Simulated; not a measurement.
Theory: DFT PBE, scalar-relativistic, plane waves, PAW. All cells share a 420 eV cutoff and Γ-centred k meshes spaced at most about 0.3 Å⁻¹ (2π included). No spin polarisation in the final relaxations.

All energies are static (0 K, no zero-point motion). All come from trial cells, and lower structures may exist.

Problem. Order these relaxed structures of Al2GaN3 by energy, lowest first, with the energy over the lowest of them.
A. Space group P3m1 (No. 156), trigonal, a = 3.148 Å, c = 7.711 Å. Al on its first site has 4 N at 1.91–1.92 Å; Al on its second site is surrounded by 4 N at 1.90–1.92 Å; Ga has 4 N at 1.95–1.98 Å; around N on its first site lie 3 Al at 1.92 Å and 1 Ga at 1.98 Å; 2 more sites not described.
B. Space group P31m (No. 157), trigonal, a = 5.469 Å, c = 5.103 Å. Al on a site of symmetry m has 4 N at 1.91–1.92 Å; Al on a site of symmetry 3m has 4 N at 1.89–1.91 Å; Ga has 4 N at 1.96–1.98 Å; around N on a site of symmetry m lie 2 Al at 1.89–1.91 Å and 2 Ga at 1.96 Å; 2 more sites not described.

Solution. B (0 meV/atom), A (16 meV/atom). Forms: B Al and Ga ordered on wurtzite sites, P31m; A Al and Ga ordered on zinc blende sites, P3m1. Counting N atoms around Al and Ga (those within 1.25 times the shortest such distance or 1.15 times the sum of covalent radii): B has Al 4, Ga 4; A has Al 4, Ga 4.

Cells relaxed within their symmetry can be saddle points. Some structure types and database cells were kept out of the candidates from the start, so a known form may be missing.

Of two of the runs behind this (PBE cell relaxation; inputs of 6 to 12 atoms), the shorter took 42 s of wall time and the longer 51 s, on one thread of Arm Neoverse V1. Launch command: `dft run input.yaml --threads 1 --pin off --max-ram 2560MiB --backend cpu --events-out ev --progress --plain --runs-dir out`. The hosts were shared, and the program was a development build.
